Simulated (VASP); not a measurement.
Runs of VASP 6.6.1 on ThAs. Symmetry: F-43m, No. 216, cubic system. Conventional cell: a = 6.463 Å, b = 6.463 Å, c = 6.463 Å, α = 90.00°, β = 90.00°, γ = 90.00°. Th (site symmetry -43m) has 4 As at 2.80 Å as nearest neighbours. Around As (site symmetry -43m) lie 4 Th at 2.80 Å. The cell comes from a database or a generator and needn't be the stable form of this composition.

```tsv
cell	k mesh	gap on the mesh (eV)	pressure (GPa)
F-43m, 33.75 Å³/atom	8 × 8 × 8	none	3.2
F-43m, 36.56 Å³/atom	8 × 8 × 8	none	(a)
strain e6 = -0.01, atoms carried along	8 × 8 × 8	none	0.3
F-43m, 43.75 Å³/atom	6 × 6 × 6	none	-9.0
```

Alike in all rows: task single point; level PBEsol; potentials or basis VASP PAW PBE potentials, release 64 (Th, As); no spin polarisation; cutoff (eV) 520; smearing gaussian 0.05 eV.

**Question.** Estimate the missing entries.

**Answer.** (a) -2.3.

Caveats: the PAW data sets were made with another functional, which shifts forces and pressure a little; spin-orbit coupling is left out, which moves the levels of the heavy elements.

A k mesh can miss the band edges, and the runs leave out spin-orbit coupling on As, Th.

A gap of «none» marks a metal or a gap under the smearing width.

Timing: 4 timed runs behind this (PBEsol single point; inputs of 2 atoms) needed 33 s to 5.8 min of wall time each, on one MPI rank of Intel Xeon Platinum 8488C (Sapphire Rapids). Launch command: `mpirun -np 1 vasp_std > vasp.out`. The hosts were shared, so the times are rough.
